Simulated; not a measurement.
## CaMgF6, a known structure type with other elements, at an estimated volume

```
Mg F Ca
1.0
     5.20884    0.00000    0.00000
    -2.60442    4.51099    0.00000
    -2.60442    1.50366    4.89737
Mg F Ca
1 6 1
Direct
  0.00000 0.00000 0.00000
  0.24500 0.09500 0.79000
  0.90500 0.36000 0.79000
  0.64000 0.75500 0.79000
  0.75500 0.90500 0.21000
  0.09500 0.64000 0.21000
  0.36000 0.24500 0.21000
  0.50000 0.50000 0.50000
```

Single point with PBE, no spin polarisation. Cutoff 420 eV, PAW datasets, 6×6×6 Γ-centred k mesh, fermi-dirac filling (width 0.0261 eV).

Task: What do density and ELF say about some of the short contacts?

Result: Mg–F at 1.89 Å: least valence density 0.37 e/Å³ and ELF 0.07 there. Ca–F at 2.24 Å: least valence density 0.30 e/Å³ and ELF 0.09 there. Both are smooth PAW fields, read partly inside the augmentation spheres.

Task: Is there a gap?

Result: It is a metal on this mesh, though the bands barely overlap, with about 18 states/eV a cell as the mean within 0.25 eV of the Fermi level, mostly F p (99 %).

Task: Where is the largest force?

Result: The largest is on F2 (and as large on other atoms): 0.80 eV/Å, components (0.50, -0.11, -0.62). It makes 159° with the line to a nearest neighbour, Mg1 at 1.88 Å, pointing away from it.

Task: Is the cell too large or too small?

Result: The pressure is 7.3 GPa (compression positive), so with the atoms held at these fractions the cell would first expand; the forces are large, so a full relaxation may end otherwise.

Origin: a known structure type with other elements, at an estimated volume, so it need not be a known compound. Caveats: many states at the Fermi level without spin polarisation, so a magnetic state may lie lower.

The run behind this (8 atoms in its input) needed 46 s on one thread (processor not recorded). The program was a development build.
